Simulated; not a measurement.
AgAlS2 as one 4-atom ordering (P3m1) on the wurtzite lattice at its r2SCAN geometry, run at 4 levels of theory. Non-magnetic throughout. Whether this structure exists isn't addressed.

The r2SCAN input:
```yaml
crystal:
  lattice:
    - [3.8123477759, 0.0, 0.0]
    - [-1.906173888, 3.301590022, 0.0]
    - [0.0, 0.0, 6.7798699393]
  atoms:
    - { symbol: Ag, position: [0.3333333333, 0.6666666667, 0.0134474613] }
    - { symbol: Al, position: [0.6666666667, 0.3333333333, 0.5211533822] }
    - { symbol: S, position: [0.3333333333, 0.6666666667, 0.3818495593] }
    - { symbol: S, position: [0.6666666667, 0.3333333333, 0.833549597] }
kpoints:
  mp_grid: { grid: [12, 12, 4] }
  band_path:
    path:
      - [0.0, 0.0, 0.0]
      - [0.5, 0.0, 0.0]
      - [0.3333333333, 0.3333333333, 0.0]
      - [0.0, 0.0, 0.5]
      - [0.5, 0.0, 0.5]
      - [0.3333333333, 0.3333333333, 0.5]
    npoints: 1
hamiltonian:
  xc: r2scan
scf:
  occupations: { method: fixed }
  n_extra_bands: 5
output:
  forces: true
  stress: true
  eigenvalues: true
```

Main results, then, where recorded, the levels near the gap in eV from the Fermi energy (columns number the bands from 0), one row a point of the path (Γ, M, K, A, L, H):
```
Crystal: 4 atoms, lattice volume = 85.337 Å³
Symmetry: 6 space group operations
Space group: P3m1 (ITA 156)
```
```
Basis set: ecut = 500 eV, 2131 PW (Γ)
Bands: 22, of which v1, the nominal top of the filled ones, is band 17 counted from 1 (16 counted from 0)
k-points: 69 of 576 (time reversal used)
Free energy (F): -9958.797966 eV
Fermi energy:    7.411516 eV
--- Forces (eV/Å), atoms counted from 1 ---
  atom   1  Ag      0.00000      0.00000      0.00005
  atom   2  Al      0.00000      0.00000    -0.00096
  atom   3  S       0.00000      0.00000      0.00244
  atom   4  S       0.00000      0.00000    -0.00135
--- Stress (GPa, compression-positive) ---
        0.002694       0.000000       0.000000
        0.000000       0.002694       0.000000
        0.000000       0.000000      -0.000113
  P = ⅓ Tr σ = 0.0018 GPa (0.018 kbar)
```
```tsv
band_12	band_13	band_14	band_15	band_16	band_17	band_18	band_19
-3.419	-3.419	-1.714	0.000	0.000	0.597	2.600	3.890
-3.345	-3.132	-2.784	-2.672	-0.660	1.206	3.138	4.750
-3.652	-3.508	-2.803	-2.213	-1.613	2.352	4.181	5.182
-3.329	-3.329	-2.848	-0.135	-0.135	1.119	3.805	4.000
-3.330	-3.169	-2.453	-2.369	-0.963	1.090	2.541	3.534
-3.667	-3.512	-2.222	-2.134	-1.917	3.263	3.571	3.640
```

The r2SCAN gap is direct at Γ: 0.60 eV.

Question: In the first input these blocks are replaced (the band path and keys that only write files left aside):
```yaml
kpoints:
  mp_grid: { grid: [6, 6, 4] }
hamiltonian:
  xc: r2scanh
```
What comes out?

Answer:
```
Basis set: ecut = 500 eV, 2131 PW (Γ)
Bands: 22, of which v1, the nominal top of the filled ones, is band 17 counted from 1 (16 counted from 0)
k-points: 24 of 144 (time reversal used)
hybrid outer 1: dexx = +6.550e-4 eV, tail = 3.21e-7 eV
hybrid outer 2: dexx = +2.519e-9 eV, tail = 1.64e-9 eV, Δε = 2.88e-4 eV, ΔF = 2.30e-3 eV/Å
Free energy (F): -9958.375132 eV
Fermi energy:    7.055072 eV
--- Forces (eV/Å), atoms counted from 1 ---
  atom   1  Ag      0.00000      0.00000    -0.02702
  atom   2  Al      0.00000      0.00000      0.05639
  atom   3  S       0.00000      0.00000      0.07226
  atom   4  S       0.00000      0.00000    -0.10143
--- Stress (GPa, compression-positive) ---
       -0.097397       0.000000       0.000000
        0.000000      -0.097397       0.000000
        0.000000       0.000000      -0.311737
  P = ⅓ Tr σ = -0.1688 GPa (-1.688 kbar)
```
```tsv
band_12	band_13	band_14	band_15	band_16	band_17	band_18	band_19
-3.624	-3.624	-1.778	0.000	0.000	1.145	3.233	4.536
-3.637	-3.354	-2.975	-2.809	-0.695	1.774	3.758	5.412
-3.899	-3.778	-2.980	-2.384	-1.712	2.930	4.867	5.823
-3.516	-3.516	-3.047	-0.138	-0.138	1.684	4.492	4.646
-3.617	-3.380	-2.596	-2.506	-1.006	1.659	3.141	4.182
-3.966	-3.663	-2.333	-2.254	-2.058	3.882	4.253	4.255
```
With r2SCANh the gap is 1.14 eV and direct, at Γ. The mean stress, -0.2 GPa, is small, and the program warns that its thresholds are loose for a hybrid's stress.

HSE06. Against the first input these blocks differ (the band path and keys that only write files left aside):
```yaml
kpoints:
  mp_grid: { grid: [6, 6, 4] }
hamiltonian:
  xc: hse06
```

```
Basis set: ecut = 420 eV, 1643 PW (Γ)
Bands: 22, of which v1, the nominal top of the filled ones, is band 17 counted from 1 (16 counted from 0)
k-points: 24 of 144 (time reversal used)
Exchange kernel: α = 0.2500, screened, ω = 0.2079 Å⁻¹, Wigner–Seitz truncation, v(0) = 1046.6245 eV·Å³, q-mesh 6×6×4
hybrid outer 1: dexx = +1.215e-2 eV, tail = 2.08e-5 eV
hybrid outer 2: dexx = +3.237e-7 eV, tail = 1.51e-8 eV, Δε = 2.15e-3 eV, ΔF = 1.59e-2 eV/Å
hybrid outer 3: dexx = +3.858e-10 eV, tail = 1.67e-10 eV, Δε = 1.42e-4 eV, ΔF = 6.16e-4 eV/Å
Free energy (F): -9939.447155 eV
Fermi energy:    6.982892 eV
--- Forces (eV/Å), atoms counted from 1 ---
  atom   1  Ag      0.00000      0.00000    -0.08688
  atom   2  Al      0.00000      0.00000      0.06552
  atom   3  S       0.00000      0.00000      0.08715
  atom   4  S       0.00000      0.00000    -0.06588
--- Stress (GPa, compression-positive) ---
        0.479395       0.000000       0.000000
        0.000000       0.479395       0.000000
        0.000000       0.000000       0.250389
  P = ⅓ Tr σ = 0.4031 GPa (4.031 kbar)
```
```tsv
band_12	band_13	band_14	band_15	band_16	band_17	band_18	band_19
-3.753	-3.753	-1.835	0.000	0.000	1.030	3.218	4.540
-3.953	-3.592	-3.164	-2.923	-0.724	1.724	3.760	5.414
-4.071	-3.979	-3.142	-2.556	-1.799	2.931	4.829	5.838
-3.633	-3.633	-3.267	-0.137	-0.137	1.570	4.547	4.648
-3.921	-3.598	-2.718	-2.632	-1.038	1.611	3.117	4.210
-4.284	-3.816	-2.422	-2.349	-2.196	3.846	4.229	4.276
```

HSE06 gives a direct gap of 1.03 eV at Γ. The mean stress, +0.4 GPa, is small, and the program warns that its thresholds are loose for a hybrid's stress.

HSE06+SOC. Against the first input these blocks differ (the band path and keys that only write files left aside):
```yaml
kpoints:
  mp_grid: { grid: [6, 6, 2] }
hamiltonian:
  xc: hse06
scf:
  occupations: { method: fermi_dirac, width: 0.02 }
  n_extra_bands: 10
magnetization:
  noncollinear: true
  spin_orbit: true
output:
  eigenvalues: true
```

```
Basis set: ecut = 420 eV, 1643 PW (Γ)
Bands: 44, of which v1, the nominal top of the filled ones, is band 34 counted from 1 (33 counted from 0)
k-points: 14 of 72 (time reversal used)
Exchange kernel: α = 0.2500, screened, ω = 0.2079 Å⁻¹, Wigner–Seitz truncation, v(0) = 1034.3153 eV·Å³, q-mesh 6×6×2
hybrid outer 1: dexx = +1.239e-2 eV, tail = 2.57e-5 eV
hybrid outer 2: dexx = +2.915e-7 eV, tail = 7.56e-8 eV, Δε = 4.43e-3 eV
Free energy (F): -9938.384739 eV
Fermi energy:    7.508416 eV
```
```tsv
band_24	band_25	band_26	band_27	band_28	band_29	band_30	band_31	band_32	band_33	band_34	band_35	band_36	band_37	band_38	band_39
-4.301	-4.301	-4.232	-4.232	-2.353	-2.353	-0.526	-0.526	-0.519	-0.519	0.508	0.508	2.693	2.693	4.003	4.003
-4.521	-4.521	-4.103	-4.103	-3.632	-3.632	-3.427	-3.427	-1.247	-1.247	1.202	1.202	3.236	3.236	4.884	4.884
-4.582	-4.498	-4.486	-4.420	-3.664	-3.633	-3.208	-2.943	-2.363	-2.257	2.380	2.433	4.289	4.321	5.304	5.323
-4.248	-4.248	-4.092	-4.092	-3.729	-3.729	-0.662	-0.662	-0.658	-0.658	1.047	1.047	4.020	4.020	4.118	4.118
-4.468	-4.468	-4.087	-4.087	-3.226	-3.226	-3.133	-3.133	-1.560	-1.560	1.087	1.087	2.592	2.592	3.684	3.684
-4.678	-4.597	-4.329	-4.310	-2.996	-2.953	-2.897	-2.847	-2.713	-2.621	3.294	3.345	3.677	3.725	3.748	3.757
```

With HSE06+SOC the gap is 1.03 eV and direct, at Γ.

Small level splittings and stresses of the hybrids carry the error of their coarser meshes.

Totals of different functionals, or with and without spin-orbit coupling, can't be compared.

Only the levels marked +SOC include spin-orbit coupling.

The meshes of the hybrids are coarse, so their gaps aren't converged to the digits shown.

Time and hardware: 7 timed runs behind this (inputs of 4 atoms) took 22 s to 8.4 min of wall time each (median 2.6 min), on 2 threads of Arm Neoverse N1. For example: r2SCAN single point, 34 s; r2SCAN relaxation, 2.6 min; HSE06 single point, 4.4 min; r2SCANh single point, 5.1 min. Launch command: `dft run input.yaml --threads 2 --pin off --max-ram 2211MiB --backend cpu --events-out ev --progress --plain --runs-dir out`. Each time covers all that its run computed. The hosts were shared, and the program was a development build.
